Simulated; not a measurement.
A field-response calculation (clamped ions) of AlIn₃N₄, ordered on the zincblende lattice (Cm) with 8 atoms a cell with the program, at the level r2SCAN. Cell and atoms come from a relaxation with r2SCAN.

Input (YAML):
```yaml
crystal:
  lattice:
    - [5.6791130702, -1.7032363638, 0.0057980597]
    - [5.6791130702, 1.7032363638, 0.0057980597]
    - [-1.0266007657, 0.0, 5.8524346806]
  atoms:
    - { symbol: Al, position: [-9.76362e-05, -9.76362e-05, -0.0016727532] }
    - { symbol: In, position: [0.4998949159, 0.4998949159, 0.4995431707] }
    - { symbol: In, position: [0.2541390387, 0.2541390387, 0.7599106495] }
    - { symbol: In, position: [0.7449155992, 0.7449155992, 0.2386193324] }
    - { symbol: "N", position: [0.5504897541, 0.5504897541, 0.1554040376] }
    - { symbol: "N", position: [0.0603549227, 0.0603549227, 0.7166883362] }
    - { symbol: "N", position: [0.8319836912, 0.8319836912, 0.9455261126] }
    - { symbol: "N", position: [0.3083197147, 0.3083197147, 0.4359811142] }
kpoints:
  mp_grid: { grid: [6, 6, 4] }
hamiltonian:
  xc: r2scan
scf:
  occupations: { method: fixed }
dielectric: {}
```

It took 2.9 min on 1 × NVIDIA H100 80GB HBM3 with 2 threads of AMD EPYC 7R13 Processor (Zen 3) (shared host), load about 1.4 per core; peak host memory 7.5 GiB.

The output, standing remarks left out:
```
Pseudopotential: Al, paw, valence charge 3, recommended cutoff 500 eV (meta_gga)
Pseudopotential: In, paw, valence charge 13, recommended cutoff 500 eV (meta_gga)
Pseudopotential: N, paw, valence charge 5, recommended cutoff 500 eV (meta_gga)
Functional definition: r2SCAN
Crystal: 8 atoms, lattice volume = 113.240 Å³
Basis set: ecut = 500 eV, 2869 PW (Γ)
Bands: 39, of which v1, the nominal top of the filled ones, is band 31 counted from 1 (30 counted from 0)
Symmetry: 2 space group operations
k-points: 76 of 144 (irreducible under 1 space group operation, time reversal used)
preconditioner: auto → Resta (q_TF=auto, 2.468 Å⁻¹)  ε∞=4.1  [insulator: Δε(μ)=0.598 eV  ℏωp=27.5 eV]
SCF converged after 11 iterations
Free energy (F): -18918.446321 eV
Fermi energy:    9.037219 eV
--- Dielectric response (ions clamped): 3 representative field directions + reference, inside a basis on a mesh of 1152 k-points ---
  ε∞ (high-frequency dielectric tensor):
        6.951890     0.000000    -0.095842
        0.000000     7.271909     0.000000
       -0.095842     0.000000     7.042053
  Born effective charges Z* (e; rows j = field, columns β = displacement):
    site 0:
         2.61839    0.00000    0.03368
         0.00000    2.56114    0.00000
        -0.03421    0.00000    2.60687
    site 1:
         3.03825    0.00000   -0.00033
         0.00000    2.87876    0.00000
         0.03065    0.00000    2.84837
    site 2:
         2.84451    0.00000   -0.29562
         0.00000    2.86649    0.00000
         0.19096    0.00000    2.95136
    site 3:
         2.73268    0.00000    0.25762
         0.00000    2.89981    0.00000
        -0.22998    0.00000    2.84191
    site 4:
        -2.59359    0.00000   -0.07703
         0.00000   -2.86505    0.00000
        -0.11283    0.00000   -2.67673
    site 5:
        -2.74945    0.00000    0.13129
         0.00000   -2.73003    0.00000
         0.19416    0.00000   -2.94817
    site 6:
        -3.09471    0.00000   -0.03070
         0.00000   -2.76518    0.00000
        -0.05025    0.00000   -2.79087
    site 7:
        -2.79607    0.00000   -0.01891
         0.00000   -2.84593    0.00000
         0.01149    0.00000   -2.83276
  ε∞ is read to err by 5.3e-2, Z* by 2.8e-2 e
```

ε∞: a tensor with principal values 6.89, 7.10, 7.27. Born charges, averaged over directions: Al +2.60, In +2.82 to +2.92, N -2.88 to -2.71 e. The program notes that the ground state's band table doesn't vouch for all the bands that the response reads.

No spin polarisation and no zero-point or thermal motion; the cell was built from a prototype and may be hypothetical.
